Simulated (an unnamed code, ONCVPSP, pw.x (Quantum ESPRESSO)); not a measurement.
From atom to crystal: ONCV potential for W

tungsten, optimised norm-conserving Vanderbilt (ONCV), made with ONCVPSP 4.0.1 (PBE, scalar-relativistic). Core [Kr] 4d10 4f14, reference 5s2 5p6 5d4 6s0.5 (charge +1.5). Waves: 5s+6s: rc 1.60 bohr, ncon 4, nbas 8, qcut 7 1/bohr, 2 projectors; 5p: rc 1.65 bohr, ncon 4, nbas 8, qcut 10.6 1/bohr, 2 projectors, debl 3.6 Ha; 5d: rc 1.94 bohr, ncon 3, nbas 7, qcut 6.1 1/bohr, 2 projectors, debl 1.4 Ha. Local part: polynomial inside 1.50 bohr (lpopt 5, dvloc0 2 Ha). Core correction: Teter function, fcfact 2, rcfact 1.65.

Atomic tests: cutoffs needed: 30 Ha and 37 Ha (the cutoffs (Ha) at which the residual kinetic energy of the hardest occupied pseudo-wave falls to 1 and 0.1 mHa per electron); ghost test: no bound ghost flagged; no localised positive-energy state flagged; largest excitation error: +3.7 meV (all-electron minus pseudo) for 5s2 5p6 5d4.5 6s1.5, out of 4 test configurations.

Crystal test: sc W in pw.x 7.5, no spin, 12³ k-points, Fermi–Dirac smearing 0.01 Ry, cutoffs 85/340 Ry. The reference is all-electron LAPW (unnamed code) with the same functional, mesh and smearing; V0 and B0 come from Birch–Murnaghan fits to the pressures at five volumes. Errors are pseudo minus all-electron; Δ is the rms difference of the E(V) curves that follow from these fits, minima aligned, over ±6 % about the mean V0. Mesh and smearing are coarse, so the numbers serve the comparison and aren't converged zero-temperature values; the lattice is a test structure that the element need not adopt.

```csv
V (Å³/atom),P all-electron (GPa),P pseudo (GPa)
17.612,9.79,6.37
18.076,3.46,0.34
18.539,-2.09,-4.94
19.002,-6.95,-9.56
19.466,-11.21,-13.61
```

All-electron: a0 = 2.638 Å (V0 = 18.36 Å³/atom), B0 = 216.4 GPa.

Pseudopotential: mean pressure error (GPa): -2.88; a0 (Å): 2.626; a0 error (%): -0.46; B0 error (%): +0.9; Δ (meV/atom): 12.1.

Problem. At the middle volume, how do free energy and pressure move when the wave cutoff is lowered (ecutrho kept at four times it)?

Solution.

```csv
cutoff (Ry),shift of F (meV/atom),shift of P (GPa)
38,+3371.4,-79.89
51,+685.3,-27.36
68,+46.9,-3.18
```

The run at the middle volume (84 k-points, 9 iterations) took about 12 s on one core of a shared host (AMD EPYC 9R14, 192 threads, 1480 GiB, load 29).
